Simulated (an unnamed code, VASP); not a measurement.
**GaP: VASP beside the unnamed code**

File INCAR:

```
SYSTEM = GaP
PREC = Accurate
ENCUT = 520
EDIFF = 1E-6
ISMEAR = 0
SIGMA = 0.1
LREAL = .False.
LASPH = .True.
NELM = 60
ALGO = Normal
ISIF = 2
LWAVE = .False.
LCHARG = .False.
LDIPOL = .True.
IDIPOL = 3
DIPOL = 0.5 0.5 0.500
GGA = PE
IVDW = 12
NBANDS = 16
```

KPOINTS

```
regular mesh
0
Gamma
  6 6 1
  0 0 0
```

POSCAR

```
GaP
1.0
    3.8862588694      0.0000000000      0.0000000000
   -1.9431294347      3.3655989066      0.0000000000
    0.0000000000      0.0000000000     28.0000000000
Ga P
1 1
Direct
    0.3333333333      0.6666666667      0.5081785714
    0.6666666667      0.3333333333      0.4918214286
```

Input for the unnamed code:

```yaml
crystal:
  lattice:
    - [3.8862588694, 0.0, 0.0]
    - [-1.9431294347, 3.3655989066, 0.0]
    - [0.0, 0.0, 28.0]
  atoms:
    - { symbol: Ga, position: [0.3333333333, 0.6666666667, 0.5081785714] }
    - { symbol: P, position: [0.6666666667, 0.3333333333, 0.4918214286] }
  periodic: [true, true, false]
basis:
  ecutwfc: 420
kpoints:
  mp_grid: { grid: [6, 6, 1] }
hamiltonian:
  xc: pbe
  dispersion: d3bj
scf:
  occupations: { method: gaussian, width: 0.1 }
output:
  forces: true
  stress: true
  eigenvalues: true
```

The cell was built by a generator and needn't be a form met in nature.

Alike in both runs: task single point; functional PBE; dispersion D3(BJ); k mesh 6 × 6 × 1; occupations gaussian, width 0.1 eV; no spin polarisation.

```csv
,VASP,unnamed code
version,VASP 6.6.1,unnamed code
potentials or method,"VASP PAW PBE potentials, release 64 (Ga_d, P)","scalar-relativistic, plane waves, PAW"
plane-wave cutoff (eV),520,420
valence electrons in the cell,18,18
```

The unnamed code gave:

| Item | Value |
| --- | --- |
| gap on the k mesh at the Fermi level (eV) | 1.82 |
| least direct gap on the mesh (eV) | 2.12 |
| rms of the force components (eV/Å) | 0.064 |

Question: What did VASP give for the same quantities?

Answer: gap on the k mesh at the Fermi level (eV): 1.83; least direct gap on the mesh (eV): 2.13; rms of the force components (eV/Å): 0.062.

Atom by atom the forces differ by 0.003 eV/Å (rms over components). With one functional, cell and mesh, what is left measures potentials, basis and numerics.

As with any semilocal functional, this PBE gap is likely too small.
